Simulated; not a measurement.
A band-structure calculation of a free-standing 2H monolayer of SnSe₂ with a plane-wave code, at the level PBE. The geometry is the r2SCAN minimum.

```yaml
crystal:
  lattice:
    - [3.7599180831, 0.0, 0.0]
    - [-1.8799590415, 3.2561845761, 0.0]
    - [0.0, 0.0, 30.5319178408]
  atoms:
    - { symbol: Sn, position: [0.3333333333, 0.6666666667, 0.2947734907] }
    - { symbol: Se, position: [0.6666666667, 0.3333333333, 0.3505999524] }
    - { symbol: Se, position: [0.6666666667, 0.3333333333, 0.2389470291] }
  periodic: [true, true, false]
kpoints:
  mp_grid: { grid: [12, 12, 1] }
  band_path:
    path:
      - [0, 0, 0]
      - [0.5, 0, 0]
      - [0.3333333333333, 0.3333333333333, 0]
      - [0, 0, 0]
    npoints: 10
hamiltonian:
  xc: pbe
scf:
  occupations: { method: fermi_dirac, width: 0.02 }
  n_extra_bands: 4
output:
  forces: true
  stress: true
  eigenvalues: true
```

Some lines of the output have been replaced by numbered gaps.
```
scf.n_extra_bands = 4 over 23 filled bands (N_el = 46.0): the run solves 27 bands
Pseudopotential: Sn, paw, valence charge 14, recommended cutoff 420 eV (normal)
Pseudopotential: Se, paw, valence charge 16, recommended cutoff 420 eV (normal)
Functional definition: PBE
Crystal: 3 atoms, lattice volume = 373.802 Å³
Basis set: ecut = 420 eV, 7351 PW (Γ)
Symmetry: 12 space group operations
Space group: P-6m2 (ITA 187)
k-points: 19 of 144 (time reversal used)
SCF 1 converged in 6 iterations: F = -16962.583601 eV  dr2 = 4.67e-8
Free energy (F): -16962.583601 eV
Internal energy: -16962.582792 eV  (E = F + TS)
E sigma→0 (E₀):  -16962.583197 eV
Entropy (-TS):   -0.000808 eV (-0.269 meV/atom)
[1]
--- Forces (eV/Å), atoms counted from 1 ---
[2]
--- 2D stress c σ (N/m, compression-positive) ---
[3]
--- Band table (eV; the first three rows and the last of 19) ---
[4]
```

The rows of the band table are 0: (0, 0, 0) = Γ, 1: (0, 0.083, 0), 2: (0, 1/6, 0), 18: (1/3, 1/3, 0) = K.

**Question.** What stood in the gaps? They hold the stress, the Fermi energy and the band table, the forces.

**Answer.**
```
[1]
Fermi energy:    -5.592432 eV
[2]
  atom   1  Sn      0.00000      0.00000      0.00000
  atom   2  Se      0.00000      0.00000      0.29161
  atom   3  Se      0.00000      0.00000    -0.29161
[3]
        1.069000       0.000000       0.000000
        0.000000       1.069000       0.000000
        0.000000       0.000000       0.000000
  P = ½ c Tr σ = 1.0690 N/m
[4]
  k-point 0: bands = […, -12.1590, -7.4089, -6.4653, -6.4653, -5.6183, -5.6183, -5.0652, -1.9909, -1.4896, -1.4896]
  k-point 1: bands = […, -12.1506, -7.3850, -7.1429, -6.6076, -6.0393, -5.6756, -4.5798, -1.8074 (-1.8074°), -1.5781, -1.3276]
  k-point 2: bands = […, -12.1580, -8.1886, -7.5050, -6.9508, -6.6930, -5.8247, -4.2184, -2.2717, -0.9839, -0.9064]
  k-point 18: bands = […, -13.0486, -10.2113, -9.3848, -9.0546, -8.0160, -5.9514, -4.7058, -3.1986, 0.1808, 0.3549]
```
Only the leading digits can be foreseen; the rest is this run's record.

The PBE gap is indirect, 0.06 eV (Γ to M), below the direct gap of 0.55 eV at M. (This is within a few times the smearing of 0.02 eV, so the filling near the edges can be smeared.) Edges are sought over the mesh and the listed points. With the atoms held, the mean in-plane stress is +1.07 N/m (compression positive). The largest force is 0.29 eV/Å.

Command: `dft run input.yaml --threads 2 --pin off --max-ram 20275MiB --backend cpu --events-out ev --progress --plain --runs-dir out`. Wall time 11 s on 2 threads of AMD EPYC 7R13 Processor (Zen 3), with other jobs on the host, load about 2.4 per core; peak host memory 0.83 GiB.

Values at 0 K without nuclear motion; spin polarisation is off, and the phase may be a hypothetical one.

No spin-orbit coupling is included; it can move band edges with weight on the heavy atoms by tenths of an eV.

Gaps or overlaps of about a tenth of an eV are at the limit of these meshes: between the points read a gap can be smaller or closed.
